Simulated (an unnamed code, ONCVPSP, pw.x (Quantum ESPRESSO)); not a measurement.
**pw.x on bcc Ru: one setting changed**

Potential: optimised norm-conserving Vanderbilt (ONCV), ONCVPSP 4.0.1.1 (patched build), PBEsol; core [Ar] 3d10, reference 4s2 4p6 4d7 5s1; waves: 4s+5s: rc 1.80 bohr, ncon 4, nbas 8, qcut 7.1 1/bohr, 2 projectors; 4p: rc 1.75 bohr, ncon 3, nbas 8, qcut 7.9 1/bohr, 3 projectors, debl 3.1 Ha; 4d: rc 1.35 bohr, ncon 3, nbas 7, qcut 8.3 1/bohr, 2 projectors, debl 0.7 Ha; local part: polynomial inside 1.35 bohr (lpopt 5, dvloc0 0 Ha); core correction: none.

The reference run (k-mesh 15³, cutoffs 70/280 Ry, Fermi–Dirac 0.01 Ry, mixing_beta 0.4, conv_thr 1e-9, no spin) gives 0.82 GPa at 13.768 Å³/atom, where all-electron LAPW gives 0.38 GPa. This run, with its own iteration cap, changes ecutwfc (ecutrho with it) to 3, a wrong or extreme entry chosen on purpose.

```
&control
  calculation='scf', prefix='x', pseudo_dir='./', outdir='./tmp', tstress=.true., disk_io='none'
/
&system
  ibrav=0, nat=1, ntyp=1, ecutwfc=3, ecutrho=12, nbnd=16,
  occupations='smearing', smearing='fd', degauss=0.01
/
&electrons
  conv_thr=1e-09, mixing_beta=0.4, electron_maxstep=70
/
ATOMIC_SPECIES
Ru 1.0 Ru.UPF
CELL_PARAMETERS angstrom
  -1.50986096 1.50986096 1.50986096
  1.50986096 -1.50986096 1.50986096
  1.50986096 1.50986096 -1.50986096
ATOMIC_POSITIONS crystal
Ru 0.0000 0.0000 0.0000
K_POINTS automatic
15 15 15 0 0 0
```

```bash
pw.x < Ru.scf.in > Ru.scf.out
```

**Question.** How does the run end?

**Answer.** It stops with "memory_report: more bands than PWs!".

```
Message from routine setup:
     using ibrav=0 with symmetry is DISCOURAGED, use correct ibrav instead
     lattice parameter (alat)  =       4.9419  a.u.
     unit-cell volume          =      92.9111 (a.u.)^3
     number of electrons       =        16.00
     number of Kohn-Sham states=           16
     kinetic-energy cutoff     =       3.0000  Ry
     charge density cutoff     =      12.0000  Ry
     scf convergence threshold =      1.0E-09
     Exchange-correlation= PBESOL
     number of k points=   120  Fermi-Dirac smearing, width (Ry)=  0.0100
     Error in routine memory_report (1):
     more bands than PWs!
```

The run took about 0.1 s on one core of a shared host (Neoverse-N1, 64 threads, 124 GiB, load 54).

Quantum ESPRESSO was version 7.5.
